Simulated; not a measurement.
Na2S (antifluorite): gap against strain (uniaxial along x, other directions held)

Na2S (antifluorite), relaxed with r2SCAN, then strained (uniaxial along x, other directions held; changes of length per length, axes as in the cell below) with the atoms relaxed again within the symmetry that is left. Space group Fm-3m (No. 225), cubic; conventional cell a = 6.511 Å, 23.00 Å³ an atom. S is surrounded by 8 Na at 2.82 Å; Na is surrounded by 4 S at 2.82 Å. Calculated for a static, non-magnetic cell.

```xyz
3
Lattice="0.0000 3.2554 3.2554 3.2554 0.0000 3.2554 3.2554 3.2554 0.0000" Properties=species:S:1:pos:R:3 pbc="T T T"
S     0.0000    0.0000    0.0000
Na    1.6277    1.6277    1.6277
Na    4.8831    4.8831    4.8831
```

Gaps are the least over each mesh (PBE 8×8×8, r2SCAN 8×8×8, HSE06 6×6×6 when unstrained) and the special points, which keep their unstrained names; stress is the change from the unstrained cell, compression positive.

| strain (%) | gap, PBE (eV) | gap, r2SCAN (eV) | gap, HSE06 (eV) | edges, HSE06 | stress along the strain, r2SCAN (GPa) | energy rise, r2SCAN (meV/atom) |
| --- | --- | --- | --- | --- | --- | --- |
| -2.78 | 2.594 | 3.153 | – | – | +1.67 | 3.3 |
| -2.0 | 2.577 | 3.135 | 3.576 | Γ | +1.19 | 1.7 |
| 0.0 | 2.534 | 3.088 | 3.526 | Γ | 0.00 | 0.0 |
| +1.0 | 2.494 | 3.047 | 3.482 | Γ | -0.57 | 0.4 |
| +3.65 | 2.388 | 2.936 | 3.367 | Γ | -2.02 | 5.3 |

Between zero and the nearest strains the slope of the HSE06 gap against strain is -0.025 eV per percent for negative and -0.043 for positive strain.

Wall times with 3 atoms in the input: PBE single point (5 runs), 1.2 to 4 s each; r2SCAN single point (5 runs), 3.3 to 12 s each; HSE06 single point (4 runs), 33 s to 2.2 min each. They ran on 2 to 4 threads of Arm Neoverse N1 or Arm Neoverse V1 (where recorded). The times give a sense of scale, and aren't a controlled comparison. Some hosts were shared, and the program was a development build.
